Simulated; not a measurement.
## Competing defect configurations in antifluorite Li2S, charge 0

Calculated with an electronic-structure code (density functional theory, PAW, plane waves); no spin–orbit coupling unless a column names it. Supercell Li64S33, charge 0, a = 11.314 Å, b = 11.314 Å, c = 11.314 Å, α = 90.00°, β = 90.00°, γ = 90.00°, the single k point (¼, ¼, ¼) without its symmetry partners. All starts hold the same atoms, so total energies compare directly. Each was relaxed with PBEsol in a fixed cell; other functionals are single points on PBEsol atoms.

Starts (places in fractions of the cell):
- start 1: S started in the widest void at (0.500, 0.750, 0.500)
- start 2: an added S started as a split pair with a S atom at (0.500, 0.500, 0.500)

**Question.** Which start is likely to end lowest, and by about how much?

**Answer.** PBEsol: start 2, by 0.03 eV over the next; HSE06: start 1, by 0.10 eV over the next.

| start | PBEsol energy above the lowest (eV) | HSE06 energy above the lowest (eV) | moment (μB, PBEsol) | nearest atoms at the end (Å) |
| --- | --- | --- | --- | --- |
| start 1 | 0.03 | 0.00 | 0 (no spin) | S 2.07, Li 2.26, Li 2.27, Li 2.27 |
| start 2 | 0.00 | 0.10 | 0 (no spin) | S 2.10, Li 2.24, Li 2.24, Li 2.54 |

The functionals order the lowest ends differently, within small differences. By HSE06 the Boltzmann weight of the second against the lowest is about 0.3 at 1000 K, before site counts and vibrations. In start 1 an atom moved over 1.2 Å, so the end is another structure than the start's name says.

Nearest atoms count from the first placed atom, else from the first vacant site. Each end is a point of small forces, not tested as a minimum, and a lower structure may exist that no start reached.

Cost: 5 timed runs behind this (inputs of 97 atoms) took 4.8 to 29 s of wall time each (median 19 s), on one NVIDIA GB200 or GB300 GPU, with 8 threads of Arm Neoverse V2. Among them: PBEsol relaxation (2 runs), 4.8 to 27 s each; HSE06 single point (2 runs), 19 to 29 s each. Launch command of the longest: `dft run in.yaml --threads 8 --pin off --max-ram 118750MiB --runs-dir r --events-out ev --progress --plain --backend cuda --devices 0,`. This isn't a like-for-like benchmark. The hosts were shared, and the program was a development build.
